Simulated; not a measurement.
# Notes on YBeGe

```xyz
6
Lattice="3.7768 0.0160 0.0035 1.8678 -4.7590 -0.0628 -0.0050 -0.0713 -5.3349" Properties=species:S:1:pos:R:3 pbc="T T T"
Y     1.8756   -1.9520   -4.0621
Y     3.7698   -2.8274   -1.4411
Ge    3.6769   -3.8782   -4.0163
Ge    1.8479   -1.0451   -1.4021
Be    5.6047   -4.7107   -0.1421
Be    0.0259   -0.0444   -2.5740
```

Level: r2SCAN, no spin polarisation; 500 eV; 5×4×4 (shifted by 0, 0.5, 0 steps) mesh; gaussian occupations (width 0.1373 eV); the program, fixed geometry.

**Question.** How is the charge shared?

**Answer.** Bader charges in e: Y +1.44, Be +0.65 to +0.82, Ge -2.25 to -2.10. In the mean Y gives up most and Ge takes most.

**Question.** Metal or insulator?

**Answer.** It is a metal, with about 3.2 states/eV a cell as the mean within 0.25 eV of the Fermi level, mostly Y d (50 %) and Ge p (33 %).

**Question.** Where is the largest force?

**Answer.** The largest is on Ge4: 2.78 eV/Å, components (0.31, 2.75, 0.15). It makes 72° with the line to a nearest neighbour, Be6 at 2.39 Å.

**Question.** Is the cell too large or too small?

**Answer.** The pressure is 16.5 GPa (compression positive), so with the atoms held at these fractions the cell would first expand; the forces are large, so a full relaxation may end otherwise. The principal stresses 11.8, 15.7, 21.9 GPa differ, so its shape would change too.

Origin: a known structure type with other elements, at an estimated volume, so it need not be a known compound. Caveats: the k mesh is coarse if the cell is a metal; atoms or cell far from equilibrium.

Timing: the run behind this (6 atoms in its input) needed 2 min of wall time on one thread (processor not recorded). The program was a development build.
